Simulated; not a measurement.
MnBe₂: rattling a relaxed structure

Level of theory: DFT PBE, scalar-relativistic, plane waves, PAW. Plane waves to 420 eV, a k mesh through Γ of 12×12×12 on the computed 6-atom cell and Gaussian smearing (0.10 eV); collinear spin from starting moments 0 0 0 0 1.24 1.24 μB.

The cell below (6 atoms, Fd-3m (No. 227)) is relaxed within its symmetry. It is a trial structure, and others of MnBe₂ can lie lower.

```
Be Mn
1.0
     0.00000    2.94438    2.94438
     2.94438    0.00000    2.94438
     2.94438    2.94438    0.00000
Be Mn
4 2
Direct
  0.62500 0.62500 0.62500
  0.12500 0.62500 0.62500
  0.62500 0.62500 0.12500
  0.62500 0.12500 0.62500
  0.00000 0.00000 0.00000
  0.25000 0.25000 0.25000
```

For the test it was strained at random by about 1.5 %, the atoms were moved at random (σ = 0.15 Å), and all was relaxed without symmetry on a coarse k mesh with 0.1 eV smearing.

The k mesh leaves about 4 meV/atom of noise in metals.

(1) Does it come back?

Results:

(1) It returns to Fd-3m (No. 227), within 1 meV/atom of the start's energy. No instability shows in this cell, though one random start can't exclude a very soft mode.

Cost: 3 runs of about 19 core-minutes in all, on AMD EPYC 7R43 (Zen 3) (shared hosts).